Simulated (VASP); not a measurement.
Crystal: Zr2ZnN2.

```
Zr Zn N
1.0
     3.73887    0.00000    0.00000
    -1.86943    3.23796    0.00000
     0.00000    0.00000    6.30122
Zr Zn N
2 1 2
Cartesian
  0.0000 2.1586 1.6383
  1.8694 1.0793 4.6629
  0.0000 0.0000 0.0000
  0.0000 2.1586 3.9068
  1.8694 1.0793 2.3945
```

The cell was built by a generator and needn't be a form met in nature.

```yaml
Program: VASP 6.6.1
Task: relaxation of cell and atoms
Functional: PBE
Potentials_or_basis: VASP PAW PBE potentials, release 64 (Zr_sv, Zn, N)
Cutoff: 520 eV
k_mesh: 4 × 4 × 2
Occupations: gaussian, width 0.15 eV
Spin: no spin polarisation
```

At the start: pressure -5.1 GPa; volume 15.26 Å³/atom.

**Question.** How do energy, volume and symmetry change on relaxing?

**Answer.** Over 16 steps the energy falls by 507.9 meV/atom and the volume is 16.58 Å³/atom (+8.7 %); space group P-3m1 (No. 164, to 0.05 Å).

The path:
| step | energy change (eV) | largest force (eV/Å) | pressure (GPa) | volume (Å³) |
| --- | --- | --- | --- | --- |
| 1 | 0.0000 | 4.7638 | -5.13 | 76.28 |
| 2 | -1.6527 | 1.0745 | 12.76 | 71.00 |
| 3 | -1.6582 | 0.5645 | 14.62 | 70.64 |
| 4 | -2.0917 | 0.6844 | -3.77 | 81.94 |
| 5 | -2.1163 | 0.5924 | 0.08 | 79.29 |
| 6 | -2.1163 | 0.5997 | -0.27 | 79.64 |
| 7 | -2.2856 | 0.8361 | -0.32 | 80.48 |
| 8 | -2.3837 | 0.8777 | 3.00 | 82.25 |
| 9 | -2.4496 | 0.9208 | 0.99 | 81.55 |
| 10 | -2.4550 | 0.8942 | 1.32 | 81.70 |
| 11 | -2.5015 | 0.5772 | -3.26 | 84.44 |
| 12 | -2.5084 | 0.3675 | -2.03 | 83.74 |
| 13 | -2.5290 | 0.2424 | 1.95 | 81.81 |
| 14 | -2.5368 | 0.1313 | 0.31 | 82.44 |
| 15 | -2.5368 | 0.1265 | 0.46 | 82.42 |
| 16 | -2.5397 | 0.0732 | -0.18 | 82.92 |

Final structure:
```
CELL_PARAMETERS angstrom
3.60237 0.00000 0.00000
-1.80119 3.11975 0.00000
0.00000 0.00000 7.37785
ATOMIC_POSITIONS crystal
Zr 0.33333 0.66667 0.32493
Zr 0.66667 0.33333 0.67507
Zn 0.00000 0.00000 0.00000
N 0.33333 0.66667 0.62297
N 0.66667 0.33333 0.37703
```

Caveat: the k mesh is coarse (spacing up to 0.50 Å⁻¹), so the values aren't converged.

The PBE cell relaxation behind this (5 atoms in its input) took 2.2 min of wall time on one MPI rank of AMD EPYC 9R14 (Zen 4). The command was `mpirun -np 1 vasp_std > vasp.out`. The host was shared, so the time is rough.
